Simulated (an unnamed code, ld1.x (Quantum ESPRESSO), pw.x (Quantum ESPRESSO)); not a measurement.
tantalum: does the TM potential hold in the solid?

* Element: tantalum (Ta)
* Generator: ld1.x (Quantum ESPRESSO) 7.5
* Type: norm-conserving Troullier–Martins (Kleinman–Bylander form)
* Functional: PBE
* Relativity: scalar-relativistic
* Frozen core: [Xe] 4f14
* Valence charge: 5
* Reference configuration: 5d3 6s0 6p0 (charge +2)
* Partial waves: 6s (bound, empty): rc 1.90 bohr; 5d (bound): rc 2.80 bohr; 6p (bound, empty): rc 3.40 bohr
* Local potential: the p channel
* Core correction: Bessel-smoothed model core, default radius (core density twice the valence density)

Atomic tests: cutoffs needed: 21 Ry and 30 Ry (the cutoffs (Ry, on a coarse ladder) from which the occupation-weighted sum of valence levels, in a spherical-Bessel basis at the reference potential, stays within 10 and 1 mRy of its value at 400 Ry); ghost test: no extra level below or beside the all-electron valence levels (s, d, p, f tested) (spherical-Bessel basis up to 400 Ry, 20 bohr box); configuration tests: 1 of 7 tests not solved or not reliable.

Crystal test: fcc Ta in pw.x 7.5, no spin, 13³ k-points, Fermi–Dirac smearing 0.01 Ry, cutoffs 50/200 Ry. The reference is all-electron LAPW (unnamed code) with the same functional, mesh and smearing; V0 and B0 come from Birch–Murnaghan fits to the pressures at five volumes. Errors are pseudo minus all-electron; Δ is the rms difference of the E(V) curves that follow from these fits, minima aligned, over ±6 % about the mean V0. Mesh and smearing are coarse, so the numbers serve the comparison and aren't converged zero-temperature values; the lattice is a test structure that the element need not adopt.

All-electron: a0 = 4.224 Å (V0 = 18.84 Å³/atom), B0 = 188.4 GPa.

Problem. How far does the potential miss the all-electron equation of state?

Solution. mean pressure error (GPa): +20.44. The pressure does not cross zero within the volumes sampled, so no fit is given. The largest radius (3.40 bohr) exceeds half the bond length (2.83 bohr), so the spheres overlap, which is one possible source of error among others. This is a poor potential for the solid. Atomic configuration tests: 1 of 7 tests not solved or not reliable.

```csv
V (Å³/atom),P all-electron (GPa),P pseudo (GPa)
17.984,9.60,34.19
18.458,4.06,26.34
18.931,-0.85,19.36
19.404,-5.22,13.16
19.878,-9.10,7.65
```

Problem. At the middle volume, how do free energy and pressure move when the wave cutoff is lowered (ecutrho kept at four times it)?

Solution.

```csv
cutoff (Ry),shift of F (meV/atom),shift of P (GPa)
22,+159.0,-6.88
30,+27.7,+0.99
40,+23.3,+0.81
```

Input at the middle volume:

```
&control
  calculation='scf', prefix='x', pseudo_dir='./', outdir='./tmp', tstress=.true., disk_io='none'
/
&system
  ibrav=0, nat=1, ntyp=1, ecutwfc=50, ecutrho=200, nbnd=9,
  occupations='smearing', smearing='fd', degauss=0.01
/
&electrons
  conv_thr=1e-09, mixing_beta=0.4, electron_maxstep=70
/
ATOMIC_SPECIES
Ta 1.0 Ta.UPF
CELL_PARAMETERS angstrom
  0.00000000 2.11534489 2.11534489
  2.11534489 0.00000000 2.11534489
  2.11534489 2.11534489 0.00000000
ATOMIC_POSITIONS crystal
Ta 0.0000 0.0000 0.0000
K_POINTS automatic
13 13 13 0 0 0
```

```bash
pw.x < Ta.scf.in > Ta.scf.out
```

Lines of the output:

```
Message from routine setup:
     using ibrav=0 with symmetry is DISCOURAGED, use correct ibrav instead
     lattice parameter (alat)  =       5.6532  a.u.
     unit-cell volume          =     127.7527 (a.u.)^3
     number of electrons       =         5.00
     number of Kohn-Sham states=            9
     kinetic-energy cutoff     =      50.0000  Ry
     charge density cutoff     =     200.0000  Ry
     scf convergence threshold =      1.0E-09
     Exchange-correlation= PBE
     number of k points=    84  Fermi-Dirac smearing, width (Ry)=  0.0100
     iteration #  1     ecut=    50.00 Ry     beta= 0.40
     total energy              =     -31.71075259 Ry
     estimated scf accuracy    <       0.66068325 Ry
     iteration #  2     ecut=    50.00 Ry     beta= 0.40
     total energy              =     -31.62230711 Ry
     estimated scf accuracy    <       0.16585322 Ry
     iteration #  3     ecut=    50.00 Ry     beta= 0.40
     total energy              =     -31.64877800 Ry
     estimated scf accuracy    <       0.00266561 Ry
     iteration #  4     ecut=    50.00 Ry     beta= 0.40
     total energy              =     -31.64949211 Ry
     estimated scf accuracy    <       0.00022119 Ry
     iteration #  5     ecut=    50.00 Ry     beta= 0.40
     total energy              =     -31.64948322 Ry
     estimated scf accuracy    <       0.00015646 Ry
     iteration #  6     ecut=    50.00 Ry     beta= 0.40
     total energy              =     -31.64950751 Ry
     estimated scf accuracy    <       0.00000023 Ry
     iteration #  7     ecut=    50.00 Ry     beta= 0.40
     total energy              =     -31.64950769 Ry
     estimated scf accuracy    <       0.00000008 Ry
     iteration #  8     ecut=    50.00 Ry     beta= 0.40
     total energy              =     -31.64950770 Ry
     estimated scf accuracy    <          2.2E-09 Ry
     iteration #  9     ecut=    50.00 Ry     beta= 0.40
     the Fermi energy is    11.9120 ev
!    total energy              =     -31.64950770 Ry
     estimated scf accuracy    <          1.4E-10 Ry
     smearing contrib. (-TS)   =      -0.00548329 Ry
     The total energy is F=E-TS. E is the sum of the following terms:
     one-electron contribution =       8.43413770 Ry
     hartree contribution      =       0.06187901 Ry
     xc contribution           =     -25.80310871 Ry
     ewald contribution        =     -14.33693239 Ry
     convergence has been achieved in   9 iterations
          total   stress  (Ry/bohr**3)                   (kbar)     P=      193.60
     Message from routine punch:
     Nothing written, as per user request (disk_io='none')
```

The run at the middle volume (84 k-points, 9 iterations) took about 5.6 s on one core of a shared host (Neoverse-V1, 32 threads, 247 GiB, load 17).
